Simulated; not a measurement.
## LiAu single point

The input, for the program (plane waves, PAW):

```yaml
crystal:
  lattice:
    - [3.163904, 0.0, 0.0]
    - [0.0, 3.163904, 0.0]
    - [0.0, 0.0, 3.163904]
  atoms:
    - { symbol: Li, position: [0.0, 0.0, 0.0] }
    - { symbol: Au, position: [0.5, 0.5, 0.5] }
  symmetry: { tolerance: 0.0003 }
kpoints:
  mp_grid: { grid: [11, 11, 11], shift: [0, 0, 0] }
  band_path:
    path:
      - [0.0, 0.0, 0.0]
      - [0.0, 0.5, 0.0]
      - [0.5, 0.5, 0.0]
      - [0.0, 0.0, 0.0]
      - [0.5, 0.5, 0.5]
      - [0.0, 0.5, 0.0]
    npoints: 10
magnetization:
  spin_polarized: false
scf:
  occupations: { method: fermi_dirac }
  lower_state_search: "off"
  max_iter: 200
hamiltonian:
  pseudopotentials: { kind: paw }
  xc: r2scan
basis:
  ecutwfc: 500
  fft_grid_basis: typed
output:
  forces: true
  stress: true
  eigenvalues: true
  bader: true
  populations: true
  elf: true
  write_potential: true
  volumetric_format: npy
  dos:
    e_range: [-12, 8]
    de: 0.05
    projected: { site_lists: { Au: [Au], Li: [Li] } }
checkpoint:
  read: saved_state
```

The run starts from an earlier solution of this cell. 

Parts of the output:

```
SCF iter   1: F=-13369.6806 eV  Δρ=2.53e-3  dr2=9.57e-4  dr2_τ=7.09e-4
SCF iter   2: F=-13369.6812 eV  Δρ=1.25e-3  dr2=2.26e-4  dr2_τ=9.69e-5
SCF iter   3: F=-13369.6813 eV  Δρ=7.53e-4  dr2=3.51e-5  dr2_τ=1.47e-5
SCF iter   4: F=-13369.6813 eV  Δρ=9.81e-5  dr2=5.49e-7  dr2_τ=3.67e-7
SCF iter   5: F=-13369.6813 eV  Δρ=1.90e-5  dr2=3.68e-8  dr2_τ=1.72e-8
Free energy (F): -13369.6813 eV
Harris-Foulkes:  -13369.6813 eV  (|F-HF|=2.81e-7)
Internal energy: -13369.6674 eV  (E = F + TS)
E sigma→0 (E₀):  -13369.6743 eV
Entropy (-TS):   -0.0139 eV (-6.936 meV/atom)
Fermi energy:    11.6857 eV
--- Per-component energies (eV) ---
  E_band       = -451.3469
  E_kinetic    = 628.1297
  E_local      = -2491.4840  (includes V_loc(G=0)·N_el)
  E_nonlocal   = 40.9082
  E_hartree    = 1031.5102
  E_xc         = -228.9262
  E_vxc        = -323.2815  (∫ρ·V_xc dr)
  E_paw        = -9752.6523  (= ΣΔE_a)
  E_vpaw       = -391.3310  (= ΣTr[D̂ρ^β])
  E_aug_tail   = 0.0007  (compensation charges beyond the density's cutoff)
  E_vtau       = 22.6833  (kinetic-family band-sum trace: ∫τ·v_τ [+ j·A + Jᵃ·Aᵃ] dr)
  E_ewald      = -2596.9774
  E_core_change = -0.1763  (= ΣΔE_core)
  E_smearing   = -0.0139  (= −TS)
--- Stress (GPa, compression-positive) ---
       -3.4613       0.0000       0.0000
        0.0000      -3.4613       0.0000
        0.0000       0.0000      -3.4613
  P = ⅓ Tr σ = -3.4613 GPa (-34.613 kbar)
--- Bader charges: 2 sites ---
  site symbol  charge [e]  shift [e]
     0     Li      0.8708     0.0009
     1     Au     -0.8708     0.0009
```

Origin: a known structure type with other elements, at an estimated volume, so it need not be a known compound.

Timing: the run behind this (2 atoms in its input) needed 17 s of wall time on one thread (processor not recorded). The program was a development build.
